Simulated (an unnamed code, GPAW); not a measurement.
# furan-2,5-dithiol between two Al chains: relaxation, then transmission at several levels, part 2 of 4

How well does furan-2,5-dithiol between two Al chains conduct once its atoms have relaxed, and how much do cheaper levels lose?

GPAW 26.7.0 and the unnamed code; unnamed-code plane waves; relaxation of the junction with the lead ends held; PAW set soft_1 (the session's first sound run).

So far. Step 2 (Relaxation): The relaxation lowered the energy of the cell by 1.82 eV.

## (3) Plane waves, PBE

Plane waves give the reference curve, free of the bias of atom-centred orbitals.

This step: unnamed-code plane waves; Landauer transmission by layers, zero bias; PAW set soft_1 (unnamed code).

input.yaml

```yaml
crystal:
  lattice:
    - [13.9918228596, 0.0, 0.0]
    - [0.0, 9.0, 0.0]
    - [0.0, 0.0, 39.0554433657]
  atoms:
    - { symbol: Al, position: [0.5, 0.5, 0.0307255506] }
    - { symbol: Al, position: [0.5, 0.5, 0.0921766517] }
    - { symbol: Al, position: [0.5, 0.5, 0.1536277528] }
    - { symbol: Al, position: [0.5, 0.5, 0.215078854] }
    - { symbol: Al, position: [0.5, 0.5, 0.2765299551] }
    - { symbol: Al, position: [0.5013899119, 0.6484929218, 0.3331340494] }
    - { symbol: Al, position: [0.5025246594, 0.5306198779, 0.3953875294] }
    - { symbol: S, position: [0.5031651146, 0.6907809341, 0.4398223722] }
    - { symbol: C, position: [0.4894258387, 0.5704515545, 0.4747364953] }
    - { symbol: O, position: [0.5582280008, 0.5788516001, 0.4999622493] }
    - { symbol: H, position: [0.357118536, 0.4417102591, 0.4694151166] }
    - { symbol: C, position: [0.4206551446, 0.4690021846, 0.4840350494] }
    - { symbol: C, position: [0.5321367738, 0.4805689715, 0.5253922445] }
    - { symbol: C, position: [0.4484307285, 0.4105222376, 0.5164575799] }
    - { symbol: S, position: [0.6112786354, 0.4637056547, 0.5599129926] }
    - { symbol: H, position: [0.4123098233, 0.3254145906, 0.5312682036] }
    - { symbol: Al, position: [0.5158921629, 0.5043976787, 0.6054844637] }
    - { symbol: Al, position: [0.5925859445, 0.4645719977, 0.6668356546] }
    - { symbol: Al, position: [0.5, 0.5, 0.7234700449] }
    - { symbol: Al, position: [0.5, 0.5, 0.784921146] }
    - { symbol: Al, position: [0.5, 0.5, 0.8463722472] }
    - { symbol: Al, position: [0.5, 0.5, 0.9078233483] }
    - { symbol: Al, position: [0.5, 0.5, 0.9692744494] }
kpoints:
  mp_grid: { grid: [1, 1, 2] }
hamiltonian:
  xc: pbe
  pseudopotentials: { kind: paw, paw: { folder: soft_1 } }
scf:
  occupations: { method: fermi_dirac, width: 0.1 }
output:
  transmission:
    leads: [[0, 1]]
    e_range: [-2, 2]
    de: 0.025
    kmesh: [1, 1]
    reduced_basis: true
  write_potential: true
  write_density: true
  volumetric_format: npy
  elf: true
```

Run with:

```console
$ dft run input.yaml --threads 4 --pin off --max-ram 8192MiB --backend cpu --events-out ev --progress --plain --runs-dir out
```

Numbers of over 12 decimals in the logs are rounded to 6 here.

Log:

```text
[...]
Crystal: 23 atoms, lattice volume = 4918.112 Å³
Basis set: ecut = 420 eV, 95999 PW (Γ)
Bands: 62, of which v1, the nominal top of the filled ones, is band 39 counted from 1 (38 counted from 0)
Symmetry: 1 space group operations
[...]
k-points: 2
[...]
SCF iter   1: F=—  HF=-10912.512397 eV  |F-HF|=—  |Δ(HF+E_count)|=         —  Δρ=1.78e-2  dr2=2.30e1  ethr=3.10e-3  ⟨swp⟩=8.0  Hψ=691  notcnv=0
[...]
SCF iter  15: F=-10905.517162 eV  HF=-10905.517162 eV  |F-HF|=7.95e-9  |Δ(HF+E_count)|=   7.33e-8  Δρ=7.12e-7  dr2=5.16e-8  ethr=1.28e-10  ⟨swp⟩=28.5  Hψ=729  notcnv=0
SCF 1 converged in 15 iterations: F = -10905.517162 eV  dr2 = 5.16e-8
[...]
transmission: 5 of 49 steps passed
transmission: 10 of 49 steps passed
[...]
transmission: 49 of 49 steps passed
WARN: The output density's exchange-correlation potential varies sharply where the density is thin. Do not read a vacuum level from v_tot or v_xc, or from such a field of the output density. On a cell that repeats whose density bears no net charge and no dipole along the vacuum's axis use v_es (v_loc + v_h of the components); under efield.dipole_correction with no amplitude use v_es + v_field, which holds any externa [...]
SCF converged after 15 iterations
Free energy (F): -10905.517162 eV
[...]
Internal energy: -10904.897104 eV  (E = F + TS)
E sigma→0 (E₀):  -10905.207133 eV
Entropy (-TS):   -0.620058 eV (-26.959 meV/atom)
Fermi energy:    -3.401421 eV
[...]
--- Band table (eV) ---
  k-point 0: bands = [... 35 lower, -3.7379, -3.6173, -3.6000, -3.4293, -3.4047, -3.1954, -3.1625, -2.9038, ... 19 higher]
  k-point 1: bands = [... 35 lower, -3.7385, -3.6145, -3.5980, -3.4335, -3.4083, -3.1936, -3.1580, -2.9026, ... 19 higher]
--- Transmission ---
  basis      : 1101 plane waves across, 49 finite elements along
  points     : 1, standing for a mesh of 1 x 1
  filling    : by the input's occupations and mesh, since the crystals that have channels conduct as metals do. If one of these is a semiconductor, that mesh has misplaced its level
  energies   : 161 from -2.000000 to 2.000000 eV about the Fermi level, 0.025000 eV apart; the leads are filled to 0.000000 eV, and channels, transmission and decay are at 0.000000 eV
  crystal 0  : Al1, at the sites [0, 1], period 2.4000 Å, over 24.00 Å; its Hamiltonian steps by up to 3.7 meV
    offset         : up to 0.0000 Å between an atom of the period and one for which it stands
    filled         : 11.1 meV over the level at which it is neutral
    channels       : 2.000000e0 a spin
    conductance    : 1.2306e14 S/m² at 300 K; may be off by some 0.0 % by where its bands' edges are placed, 0.0 % from the distance to neutral
  junction   : crystal 0 to crystal 0, 0.70 to 37.35 Å
    transmission   : 3.360894e-3 a spin
    conductance    : 2.0558e11 S/m² at 300 K (2.0558e11 on every other energy)
    error estimate : 0.0 % from the energy spacing and 0.0 % from band edges of the leads and from resonances (wavevectors taken as independent; lower de), 1.6 % from the steps of its leads' Hamiltonians or their offsets (lay more layers), 2.4 % from the distance to neutral
    resistance     : 4.8562e0 Ω µm² beyond half of each lead's own
```

Run time: 1.6 h. Hardware: 4 threads of Arm Neoverse V2, shared host; peak memory 6.8 GiB.

The column dr2 measures how far the density is from self-consistency, as an energy; F and HF (Harris–Foulkes) agree once it is small.

Numbers from this step:

```
free energy                                             : -10905.5172 eV
lead level                                              : 0 eV from the Fermi level
transmission at the Fermi level (one spin)              : 0.003361
open channels of the lead at the Fermi level (one spin) : 2
step of the potential along the lead                    : 3.7 meV
offset of the lead                                      : 0 Å
filling of the lead less its bulk value, in size        : 11.1 meV
conductance                                             : 0.003341 G₀
```

One spin. The transmission, zone mean by energy, zero at the Fermi level:

energy (eV), transmission, zone mean and a bar:
```
   -2.000      0.299 ##################
   -1.800      0.490 ##############################
   -1.600      0.276 #################
   -1.400      0.048 ###
   -1.200      0.000 
   -1.000      0.000 
   -0.800      0.000 
   -0.600      0.000 
   -0.400      0.000 
   -0.200      0.002 
    0.000      0.003 
    0.200      0.005 
    0.400      0.006 
    0.600      0.008 
    0.800      0.009 #
    1.000      0.011 #
    1.200      0.012 #
    1.400      0.013 #
    1.600      0.016 #
    1.800      0.022 #
    2.000      0.035 ##
```

One spin. Open channels, zone mean against energy, zero at the Fermi level:

```csv
energy (eV),"open channels, zone mean"
-2.000,1
-1.900,1
-1.800,1
-1.700,1
-1.600,1
-1.500,1
-1.400,1
-1.300,1
-1.200,0
-1.100,0
-1.000,0
-0.900,0
-0.800,0
-0.700,0
-0.600,0
-0.500,0
-0.400,0
-0.300,2
-0.200,2
-0.100,2
0.000,2
0.100,2
0.200,2
0.300,2
0.400,2
0.500,2
0.600,2
0.700,2
0.800,2
0.900,2
1.000,3
1.100,3
1.200,3
1.300,3
1.400,3
1.500,3
1.600,3
1.700,3
1.800,3
1.900,3
2.000,3
```

Crystal 0, spin -, k parallel (0, 0); distinct values, listed up to 1.5 1/Å. The Im kz of the slowest decaying states by energy, zero at the Fermi level:

```csv
energy (eV),decay 1 (Å⁻¹),decay 2 (Å⁻¹),decay 3 (Å⁻¹),decay 4 (Å⁻¹)
-2.0000,0.671,0.673,1.17,1.26
-1.7500,0.616,0.619,1.14,1.24
-1.5000,0.556,0.559,1.11,1.21
-1.2500,0.489,0.492,1.08,1.18
-1.0000,0.0782,0.411,0.415,1.05
-0.7500,0.103,0.314,0.319,1.02
-0.5000,0.116,0.169,0.177,0.986
-0.2500,0.121,0.952,1.07,1.11
0.0000,0.119,0.917,1.03,1.07
0.2500,0.110,0.880,1.00,1.04
0.5000,0.0938,0.842,0.969,1.01
0.7500,0.0636,0.802,0.934,0.978
1.0000,0.760,0.899,0.943,0.971
1.2500,0.715,0.861,0.907,0.937
1.5000,0.668,0.822,0.870,0.901
1.7500,0.616,0.781,0.831,0.864
2.0000,0.560,0.738,0.79,0.825
```

Crystal 0, spin -, k parallel (0, 0). Re kz of states that move upwards against energy, zero at the Fermi level:

```csv
energy (eV),channel 1 (Å⁻¹),channel 2 (Å⁻¹),channel 3 (Å⁻¹)
-2.000,1.13,-,-
-1.900,1.15,-,-
-1.800,1.16,-,-
-1.700,1.18,-,-
-1.600,1.20,-,-
-1.500,1.22,-,-
-1.400,1.24,-,-
-1.300,1.27,-,-
-1.200,-,-,-
-1.100,-,-,-
-1.000,-,-,-
-0.900,-,-,-
-0.800,-,-,-
-0.700,-,-,-
-0.600,-,-,-
-0.500,-,-,-
-0.400,-,-,-
-0.300,0.157,0.166,-
-0.200,0.230,0.236,-
-0.100,0.285,0.290,-
0.000,0.330,0.335,-
0.100,0.371,0.374,-
0.200,0.407,0.410,-
0.300,0.440,0.443,-
0.400,0.471,0.474,-
0.500,0.500,0.503,-
0.600,0.527,0.530,-
0.700,0.553,0.556,-
0.800,0.578,0.581,-
0.900,0.602,0.604,-
1.000,-1.26,0.625,0.627
1.100,-1.24,0.647,0.649
1.200,-1.22,0.669,0.671
1.300,-1.20,0.689,0.691
1.400,-1.19,0.710,0.711
1.500,-1.17,0.729,0.731
1.600,-1.16,0.748,0.750
1.700,-1.15,0.767,0.768
1.800,-1.14,0.785,0.787
1.900,-1.12,0.803,0.804
2.000,-1.11,0.820,0.822
```

The electrostatic potential energy of an electron (with the applied field's), less the Fermi level, planar mean oscillates, so the rows of the table below give means over windows of 2.31 Å about each position, cut where the curve ends. Its first 14 maxima inside the range that stand out by 2 % of the span (Å: eV): 2.5: 3.98, 3.6: 3.57, 4.8: 3.98, 7.2: 3.97, 9.5: 3.93, 11.9: 3.76, 13.0: 3.48, 14.2: 3.87, 15.5: 3.52, 16.3: 3.69, 17.9: 3.71, 19.5: 3.44, 21.1: 3.69, 22.7: 3.72. Its first 14 minima: 1.4: 3.56, 3.3: 3.55, 3.9: 3.55, 5.8: 3.55, 8.7: 3.53, 11.1: 3.45, 12.7: 3.45, 13.3: 3.46, 15.2: 3.49, 15.8: 3.49, 17.1: 3.37, 18.7: 3.06, 20.4: 3.06, 22.0: 3.38.

Table of electrostatic potential energy of an electron (with the applied field's), less the Fermi level, planar mean by z; means over each step:

```csv
z (Å),"electrostatic potential energy of an electron (with the applied field's), less the Fermi level, planar mean (eV)"
1.16,3.71
3.46,3.70
5.77,3.70
8.08,3.69
10.39,3.63
12.70,3.57
15.01,3.63
17.32,3.50
19.63,3.21
21.94,3.54
24.25,3.63
26.56,3.56
28.87,3.65
31.18,3.70
33.49,3.71
35.80,3.71
38.11,3.67
```

The valence density, planar mean by z:

```csv
z (Å),"valence density, planar mean (e/Å³)"
0,0.0113
1,0.00836
2,0.0110
3,0.0101
4,0.00917
5,0.0112
6,0.00816
7,0.0113
8,0.00909
9,0.0104
10,0.0106
11,0.00916
12,0.0120
13,0.00898
14,0.0103
15,0.00966
16,0.0131
17,0.0320
18,0.0366
19,0.0634
20,0.0643
21,0.0394
22,0.0319
23,0.0136
24,0.00949
25,0.0106
26,0.00899
27,0.0119
28,0.00941
29,0.0104
30,0.0107
31,0.00886
32,0.0113
33,0.00817
34,0.0112
35,0.00943
36,0.00982
37,0.0111
38,0.00826
```

Electrostatic potential energy in the cb plane at fractional x = 0.503, with atoms of Al and S and C within 0.2 Å of it. With pseudopotentials it is smooth inside the atoms' cores, unlike the true potential.

Values in eV, 13 rows by 16 columns, each cell a mean:
```
  1   1   1   1   1   1   1   1   1   1   1   1   1   1   1   1
  0   1   1   1   1   1   1   1   1   1   1   1   1   1   1   1
 -3   0   0  -6  -8   0   1   1   1   1   0   0   1   1   1   1
-13  -1  -2 -18 -20  -3   1   1   1   0  -1   0   0   0   0   0
-11  -6 -11 -17 -21 -15  -4   0   0  -2  -6  -2   0   0  -3  -4
-13 -12 -10 -11 -12 -22 -12  -8  -1  -9 -16  -8  -2  -2 -13 -14
 -3 -11 -11  -8  -2 -11 -11 -21  -4 -11  -7 -11  -4  -4 -11 -10
  0  -3  -9  -3   0   0  -6 -14  -2  -6 -15  -6  -3  -3 -11 -13
  1   0  -1   0   1   1  -1  -2   0  -1  -3  -1  -1  -1  -2  -2
  1   1   1   1   1   1   1   1   1   0   0   0   0   0   0   0
  1   1   1   1   1   1   1   1   1   1   0   0   0   0   1   1
  1   1   1   1   1   1   1   1   1   1   1   1   1   1   1   1
  1   1   1   1   1   1   1   1   1   1   1   1   1   1   1   1
```
Columns run along c (16.0 Å, from fractional 0.34 to 0.75 of the cell; values clipped at the 3rd and 97th percentile), rows up along b (9.0 Å). Atoms in or near the plane, at fractional coordinates: Al at (0.40, 0.53), S at (0.44, 0.69), C at (0.47, 0.57), Al at (0.61, 0.50), Al at (0.72, 0.50).

Valence density in the cb plane at fractional x = 0.503, with atoms of Al and S and C within 0.2 Å of it. It is the smooth field of the valence electrons, not physical close to the nuclei.

Ten steps, logarithmic in the rise over the least value, from '0' (0.0 e/Å³) to '9' (1.9 e/Å³), each cell a mean:
```
00000000000000000000000000000000000000000000
00000000000000000000000000000000000000000000
00001110000000112211000000000000000000000000
00112221110001234432100000000000000000000000
11233333211112467764210000000000000000000000
12344444322124678876321000000000000000000000
23444455433235787887532211000000011111000000
34554345544346887788655432100001122222111111
45554345555456788899887754321112334433221122
56654445555446777889999876543223444444322233
56655445555334565679998877764334444455433334
45554444555334444467887789986444543455443345
45543333455444432346666689986444543455444445
44432222344554322234455689975444444454433344
43321111233443211112334678754333344443333333
32211001112222110001123566542222222222222222
11100000011111000000012334321111111111111111
00000000000000000000001122110000000000000000
00000000000000000000000000000000000000000000
00000000000000000000000000000000000000000000
00000000000000000000000000000000000000000000
00000000000000000000000000000000000000000000
00000000000000000000000000000000000000000000
00000000000000000000000000000000000000000000
```
Columns run along c (16.0 Å, from fractional 0.29 to 0.70 of the cell), rows up along b (9.0 Å). Atoms in or near the plane, at fractional coordinates: Al at (0.33, 0.65), Al at (0.40, 0.53), S at (0.44, 0.69), C at (0.47, 0.57), Al at (0.61, 0.50).

ELF in the cb plane at fractional x = 0.503, with atoms of Al and S and C within 0.2 Å of it. It is the smooth field of the valence electrons, not physical close to the nuclei.

Values, 13 rows by 16 columns, each cell a mean:
```
0.01 0.03 0.18 0.14 0.01 0.00 0.00 0.00 0.00 0.00 0.00 0.00 0.00 0.00 0.00 0.00
0.04 0.16 0.64 0.46 0.03 0.00 0.00 0.00 0.02 0.03 0.01 0.01 0.03 0.04 0.04 0.05
0.12 0.41 0.89 0.65 0.04 0.01 0.00 0.01 0.14 0.21 0.04 0.03 0.15 0.18 0.16 0.18
0.26 0.57 0.38 0.59 0.11 0.09 0.01 0.04 0.43 0.62 0.18 0.07 0.40 0.46 0.41 0.44
0.48 0.77 0.46 0.75 0.48 0.31 0.08 0.10 0.67 0.89 0.46 0.19 0.71 0.72 0.72 0.72
0.45 0.55 0.58 0.55 0.49 0.44 0.48 0.22 0.50 0.77 0.69 0.37 0.87 0.46 0.80 0.67
0.67 0.46 0.20 0.69 0.29 0.53 0.60 0.31 0.34 0.60 0.77 0.50 0.91 0.36 0.73 0.56
0.99 0.85 0.10 0.41 0.26 0.81 0.38 0.28 0.47 0.73 0.63 0.44 0.86 0.57 0.80 0.74
0.98 0.82 0.06 0.12 0.29 0.61 0.13 0.15 0.31 0.46 0.29 0.25 0.61 0.61 0.61 0.68
0.90 0.61 0.02 0.02 0.14 0.25 0.05 0.04 0.08 0.09 0.07 0.09 0.26 0.30 0.31 0.38
0.42 0.18 0.01 0.00 0.03 0.05 0.01 0.01 0.01 0.01 0.01 0.03 0.08 0.11 0.12 0.15
0.00 0.00 0.00 0.00 0.00 0.00 0.00 0.00 0.00 0.00 0.00 0.01 0.02 0.03 0.03 0.03
0.00 0.00 0.01 0.01 0.00 0.00 0.00 0.00 0.00 0.00 0.00 0.00 0.00 0.00 0.00 0.00
```
Columns run along c (16.0 Å, from fractional 0.38 to 0.79 of the cell), rows up along b (9.0 Å). Atoms in or near the plane, at fractional coordinates: Al at (0.40, 0.53), S at (0.44, 0.69), C at (0.47, 0.57), Al at (0.61, 0.50), Al at (0.72, 0.50), Al at (0.78, 0.50).

T at the Fermi level is 0.00336 of 2 open channels a spin.

[end of part 2 of 4]

[Logs are printed without paths, hosts, clocks, repeated set-up lines and the standing remarks that a program may print on its own settings, such as how far it seeks lower states.]

[Hosts, paths, dates, database ids (printed as entryN), source tags and the programs' standing remarks are cut or masked in the printed files.]
